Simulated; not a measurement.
Method: DFT PBE, scalar-relativistic, plane waves, PAW. Settings: cutoff 420 eV, Γ-centred meshes spaced at most about 0.3 Å⁻¹, and about 0.25 Å⁻¹ or finer for metals (2π included), Gaussian smearing. Collinear spin in cells that started with moments and kept them past the coarse steps, no spin elsewhere.

Each of these unrelaxed guesses is relaxed in cell and atoms within its symmetry. A guess keeps its type if space group and coordination stay and the shape of the cell changes little (axis ratios within about 15 %, angles within 6°); the volume may change.

1. NiPt2 (collinear spin from parallel moments)

```
CELL_PARAMETERS angstrom
2.73692 0.00000 0.00000
-1.36846 2.37024 0.00000
0.00000 0.00000 13.02588
ATOMIC_POSITIONS crystal
Ni 0.33333 0.66667 0.41667
Ni 0.66667 0.33333 0.58333
Pt 0.33333 0.66667 0.75000
Pt 0.33333 0.66667 0.08333
Pt 0.66667 0.33333 0.91667
Pt 0.66667 0.33333 0.25000
```

2. Mg2Cd3S5

```
CELL_PARAMETERS angstrom
-1.99338 2.81906 9.96689
1.99338 -2.81906 9.96689
1.99338 2.81906 -9.96689
ATOMIC_POSITIONS crystal
Mg 0.10000 0.10000 0.00000
Mg 0.90000 0.90000 0.00000
Cd 0.70000 0.70000 0.00000
Cd 0.50000 0.50000 0.00000
Cd 0.30000 0.30000 0.00000
S 0.20000 0.70000 0.50000
S 0.60000 0.10000 0.50000
S 0.00000 0.50000 0.50000
S 0.40000 0.90000 0.50000
S 0.80000 0.30000 0.50000
```

3. GaTe3S

```
CELL_PARAMETERS angstrom
4.80723 0.00000 0.00000
0.00000 4.80723 0.00000
0.00000 0.00000 5.90814
ATOMIC_POSITIONS crystal
Ga 0.00000 0.00000 0.00000
Te 0.50000 0.00000 0.88060
Te 0.00000 0.50000 0.88060
Te 0.00000 0.00000 0.35800
S 0.50000 0.50000 0.57080
```

4. Mg2Zn3Te5

```
CELL_PARAMETERS angstrom
2.06982 1.19501 16.89998
-2.06982 1.19501 16.89998
0.00000 -2.39002 16.89998
ATOMIC_POSITIONS crystal
Mg 0.40000 0.40000 0.40000
Mg 0.80000 0.80000 0.80000
Zn 0.00000 0.00000 0.00000
Zn 0.20000 0.20000 0.20000
Zn 0.60000 0.60000 0.60000
Te 0.35000 0.35000 0.35000
Te 0.75000 0.75000 0.75000
Te 0.15000 0.15000 0.15000
Te 0.55000 0.55000 0.55000
Te 0.95000 0.95000 0.95000
```

**Question.** Which guesses survive the relaxation?

**Answer.** Guesses 1, 2 and 4 keep their type.

```csv
guess,kept,start group,end group,V start (Å³/atom),V end,"b/a and c/a, end over start",nearest neighbours start,nearest neighbours end
1,yes,P-3m1,P-3m1,14.1,14.4,"1.00, 1.03","Ni 12, Pt 12","Ni 12, Pt 12"
2,yes,Immm,Immm,22.4,19.7,"1.00, 1.00","Cd 6, Mg 6, S 6","Cd 6, Mg 6, S 6"
3,no,P4mm,P4mm,27.3,34.2,"1.00, 0.92","Ga 1, S 4, Te 1/2","Ga 5, S 4, Te 1/4"
4,yes,R3m,R3m,25.1,31.4,"1.00, 1.01","Mg 4, Te 4, Zn 4","Mg 4, Te 4, Zn 4"
```

Neighbours count within 15 % of an atom's shortest distance; end groups are read at 0.02 Å (0.05 Å in metals).

Spin–orbit coupling, which can matter for Pt and Te, is left out. In GaTe3S P4mm an odd number of electrons in the primitive cell allows no gap without spin; a larger cell or a magnetic state could open one. A magnetic state wasn't ruled out in cells without spin, among them GaTe3S P4mm. Another magnetic order may lie lower. Cells relaxed within their symmetry can be saddle points.

In counts of neighbours, a slash parts the counts of unlike sites.

Timing: 4 of the runs behind this (PBE cell relaxation; inputs of 5 to 10 atoms) needed 3 to 11 min of wall time each, on 1 to 4 threads of Intel Xeon at 2.5 GHz (Skylake/Cascade Lake). Launch command of the longest: `dft run input.yaml --threads 1 --pin off --max-ram 2560MiB --backend cpu --events-out ev --progress --plain --runs-dir out`. The hosts were shared, so the times are rough. The program was a development build.
